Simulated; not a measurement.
Unnamed-code input

```yaml
crystal:
  lattice:
    - [0.0, 1.9857786782, 1.9857786782]
    - [1.9857786782, 0.0, 1.9857786782]
    - [1.9857786782, 1.9857786782, 0.0]
  atoms:
    - { symbol: Pt, position: [0.0, 0.0, 0.0] }
hamiltonian:
  xc: hse06
  pseudopotentials:
    kind: paw
    paw:
      Pt: "pseudopotentials/Pt.paw"
basis:
  ecutwfc: 420
  fft_grid_basis: typed
kpoints:
  mp_grid: { grid: [7, 7, 7], shift: [0, 0, 0] }
magnetization:
  spin_polarized: false
scf:
  occupations: { method: fermi_dirac, width: 0.1 }
```

and its output:

```
Engine: dft, x86_64-unknown-linux-gnu
Pseudopotentials: kind: paw
Pseudopotential: Pt, paw, valence charge 18, recommended cutoff 420 eV (normal) 
Functional definition: HSE06
  parameter a = 0.25
  parameter omega = 0.11/bohr
  exchange = pbe_x - a*pbe_x_sr(omega) + a*exact_x_sr(omega)
  correlation = pbe_c
Crystal: 1 atoms, lattice volume = 15.661 Å³
Basis set: ecut = 420 eV, 331 PW (Γ)
Bands: 13, of which v1, the nominal top of the filled ones, is band 9 counted from 1 (8 counted from 0)
Symmetry: 48 space group operations
Space group: Fm-3m (ITA 225), of the structure as read, at distance tolerance 2.5e-5 Å
k-points: 20 of 343
Non-local potential: Pt, projectors of the file, l = 0: 3, l = 1: 2, l = 2: 2, l = 3: 1
PAW form: soft (Blöchl's): semilocal exchange-correlation on the pseudo side does not see the compensation charge
PAW frozen core: Pt, regenerated for the run's functional, and the local potential with it (the file was generated under x = pbe(κ = 0.804, μ = 0.2195149727645171), c = pbe(β = 0.06672455060314922))
PAW one-centre angular grid: Pt, 590 points (default); XC on 64 Gauss nodes
Initial density: superposition of atomic densities (neutral atoms: chi_scale 0, normalization atom), corrected by the library's trained network
Initial wavefunctions: pseudopotential atomic-orbital guess
Functional: x = pbe(κ = 0.804, μ = 0.2195149727645171), c = pbe(β = 0.06672455060314922), warm-up for x = pbe(κ = 0.804, μ = 0.2195149727645171) + 0.25 (exact − pbe) at short range (hse, ω = 0.20786987370883472 Å⁻¹), c = pbe(β = 0.06672455060314922); HSE06 as pw.x's `hse` composes it (authors' and Libxc's form: `xc: wpbeh`)
SCF iter   1: F=—  HF=-12523.021640 eV  |F-HF|=—  |Δ(HF+E_count)|=         —  Δρ=4.71e-3  dr2=1.27e-3  ethr=1.77e-3  ⟨swp⟩=6.8  Hψ=1096  notcnv=0
SCF iter   2: F=—  HF=-12523.021813 eV  |F-HF|=—  |Δ(HF+E_count)|=   1.74e-4  Δρ=2.33e-3  dr2=2.47e-4  ethr=7.08e-6  ⟨swp⟩=3.1  Hψ=570  notcnv=0
iter 3 solved again at ethr=2.58e-8 eV; its pass at ethr=1.37e-6 eV (dr2=4.65e-6 eV) is discarded
SCF iter   3: F=—  HF=-12523.021933 eV  |F-HF|=—  |Δ(HF+E_count)|=   1.19e-4  Δρ=3.31e-4  dr2=4.91e-6  ethr=2.58e-8  ⟨swp⟩=3.0  Hψ=1022  notcnv=0
SCF iter   4: F=—  HF=-12523.021940 eV  |F-HF|=—  |Δ(HF+E_count)|=   7.00e-6  Δρ=6.99e-5  dr2=5.99e-7  ethr=2.58e-8  ⟨swp⟩=3.0  Hψ=588  notcnv=0
SCF iter   5: F=—  HF=-12523.021939 eV  |F-HF|=—  |Δ(HF+E_count)|=   4.97e-8  Δρ=7.81e-6  dr2=3.81e-9  ethr=3.33e-9  ⟨swp⟩=3.0  Hψ=520  notcnv=0
SCF iter   6: F=-12523.021939 eV  HF=-12523.021939 eV  |F-HF|=4.37e-11  |Δ(HF+E_count)|=   1.93e-9  Δρ=1.34e-6  dr2=1.19e-10  ethr=2.12e-11  ⟨swp⟩=3.0  Hψ=630  notcnv=0
SCF 1 converged in 6 iterations: F = -12523.021939 eV  dr2 = 1.19e-10
Initial density: handed on by an earlier stage of this run
Initial wavefunctions: those handed on with the density
Functional: x = pbe(κ = 0.804, μ = 0.2195149727645171) + 0.25 (exact − pbe) at short range (hse, ω = 0.20786987370883472 Å⁻¹), c = pbe(β = 0.06672455060314922); HSE06 as pw.x's `hse` composes it (authors' and Libxc's form: `xc: wpbeh`)
Exchange kernel: α = 0.2500, screened, ω = 0.2079 Å⁻¹, Wigner–Seitz truncation, v(0) = 1043.4733 eV·Å³, q-mesh 7×7×7, nearest image of the exchange supercell L = 19.66 Å, pair-density grid 12×12×12, without the augmentation charges, whose exchange is taken in its separable form by FFT convolution over the k-point mesh (sized by the pseudopotential files, 16×16×16 at the most), smooth part of the exact exchange by density-matrix convolution
Frozen-core exchange: fock
iter 1 solved again at ethr=6.12e-5 eV; its pass at ethr=1.00e-1 eV (dr2=1.10e-2 eV) is discarded
SCF iter   1: F=—  HF=-12525.121168 eV  |F-HF|=—  |Δ(HF+E_count)|=         —  Δρ=1.17e-2  dr2=1.22e-2  ethr=6.12e-5  ⟨swp⟩=3.5  Hψ=1095  notcnv=0
SCF iter   2: F=—  HF=-12525.116992 eV  |F-HF|=—  |Δ(HF+E_count)|=   4.18e-3  Δρ=4.86e-3  dr2=2.46e-3  ethr=6.12e-5  ⟨swp⟩=3.0  Hψ=542  notcnv=0
SCF iter   3: F=—  HF=-12525.123681 eV  |F-HF|=—  |Δ(HF+E_count)|=   6.69e-3  Δρ=3.97e-3  dr2=9.29e-4  ethr=5.33e-6  ⟨swp⟩=3.0  Hψ=525  notcnv=0
SCF iter   4: F=—  HF=-12525.123396 eV  |F-HF|=—  |Δ(HF+E_count)|=   2.85e-4  Δρ=1.19e-3  dr2=1.19e-4  ethr=4.07e-6  ⟨swp⟩=2.2  Hψ=458  notcnv=0
SCF iter   5: F=—  HF=-12525.123702 eV  |F-HF|=—  |Δ(HF+E_count)|=   3.06e-4  Δρ=5.57e-4  dr2=2.03e-5  ethr=2.39e-7  ⟨swp⟩=3.0  Hψ=546  notcnv=0
SCF iter   6: F=-12525.123696 eV  HF=-12525.123696 eV  |F-HF|=1.34e-7  |Δ(HF+E_count)|=   6.15e-6  Δρ=1.08e-4  dr2=4.49e-6  ethr=8.96e-8  ⟨swp⟩=3.0  Hψ=575  notcnv=0
SCF 2 stopped early in 6 iterations: F = -12525.123696 eV  dr2 = 4.49e-6
hybrid outer 1: dexx = +8.551e-3 eV, tail = 2.85e-5 eV
Exchange kernel: α = 0.2500, screened, ω = 0.2079 Å⁻¹, Wigner–Seitz truncation, v(0) = 1043.4733 eV·Å³, q-mesh 7×7×7, nearest image of the exchange supercell L = 19.66 Å, pair-density grid 12×12×12, without the augmentation charges, whose exchange is taken in its separable form by FFT convolution over the k-point mesh (sized by the pseudopotential files, 16×16×16 at the most), smooth part of the exact exchange by density-matrix convolution
Frozen-core exchange: fock
SCF iter   1: F=—  HF=-12525.123692 eV  |F-HF|=—  |Δ(HF+E_count)|=         —  Δρ=1.82e-4  dr2=1.36e-6  ethr=7.91e-7  ⟨swp⟩=3.4  Hψ=635  notcnv=0
iter 2 solved again at ethr=2.77e-10 eV; its pass at ethr=6.38e-9 eV (dr2=4.98e-8 eV) is discarded
SCF iter   2: F=—  HF=-12525.123691 eV  |F-HF|=—  |Δ(HF+E_count)|=   3.71e-7  Δρ=4.30e-5  dr2=2.26e-7  ethr=2.77e-10  ⟨swp⟩=2.0  Hψ=1025  notcnv=0
SCF iter   3: F=-12525.123692 eV  HF=-12525.123692 eV  |F-HF|=2.24e-8  |Δ(HF+E_count)|=   7.72e-7  Δρ=2.60e-5  dr2=4.34e-8  ethr=2.75e-10  ⟨swp⟩=3.0  Hψ=645  notcnv=0
SCF 3 converged in 3 iterations: F = -12525.123692 eV  dr2 = 4.34e-8
hybrid outer 2: dexx = +1.266e-6 eV, tail = 1.20e-7 eV, Δε = 4.03e-3 eV (about 2.71e-4 eV left of the loop's levels)
hybrid SCF converged: 2 outer / 9 inner (+6 warm-up), last move |dexx| = 1.27e-6 eV, tail = 1.20e-7 eV
Stability not checked: this state was not tested for a lower state beside it, because the functional holds exact exchange (a hybrid, or Hartree-Fock), whose exchange loop this test does not read (fock_operator; see scf.lower_state_search)
Free energy (F): -12525.123693 eV
Frozen-core exchange: fock
Harris-Foulkes:  -12525.123693 eV  (|F-HF|=2.24e-8)
Internal energy: -12525.085905 eV  (E = F + TS)
E sigma→0 (E₀):  -12525.104799 eV
Entropy (-TS):   -0.037788 eV (-37.788 meV/atom)
Fermi energy:    21.776191 eV
--- Per-component energies (eV) ---
  E_band       = -186.058123
  E_kinetic    = 637.523407
  E_local      = -1513.363097  (includes V_loc(G=0)·N_el)
  E_nonlocal   = 201.746304
  E_hartree    = 561.205550
  E_xc         = -208.061627
  E_vxc        = -238.985547  (∫ρ·V_xc dr)
  E_exx        = -63.615616  (= α·E_x^exact, valence–valence)
  E_paw        = -9445.518677  (= ΣΔE_a)
  E_vpaw       = -268.152883  (= ΣTr[D̂ρ^β])
  E_aug_tail   = 0.000205  (compensation charges beyond the density's cutoff)
  E_ewald      = -2692.974561
  E_core_change = -2.027793  (= ΣΔE_core)
  E_smearing   = -0.037788  (= −TS)
  E_closure    = -0.000000  (closes the sum)
  Σ components = -12525.123693   (vs F -12525.123693, Δ=0.00e0)
--- Band table (eV; the first three rows and the last of 20) ---
  k-point 0: bands = ["-80.8072", "-33.4783", "-33.4783", "-33.4783", "11.1666", "17.5558", "17.5558", "17.5558", "19.5674", "19.5674", "37.5654"]
  k-point 1: bands = ["-80.8010", "-33.5751", "-33.4946", "-33.4946", "12.0201", "17.2842", "17.8405", "17.8405", "19.4911", "19.4911", "38.6546"]
  k-point 2: bands = ["-80.7868", "-33.7928", "-33.5311", "-33.5311", "13.6588", "17.6909", "17.8072", "17.8072", "20.2181", "20.2181", "34.8630"]
  k-point 19: bands = ["-80.7633", "-33.8460", "-33.8163", "-33.6626", "15.5193", "16.2918", "17.4977", "19.4516", "21.9142", "28.4984", "30.5485"]
  guard bands above this table: 2 of the run's 13 bands. The solve was not asked for them (output.publish_guard_bands: true or output.eigenvalues: true publishes all)
```

Run time: the unnamed-code run behind this took 2.9 s of wall time on 4 threads (processor not recorded). The unnamed code was a development build.
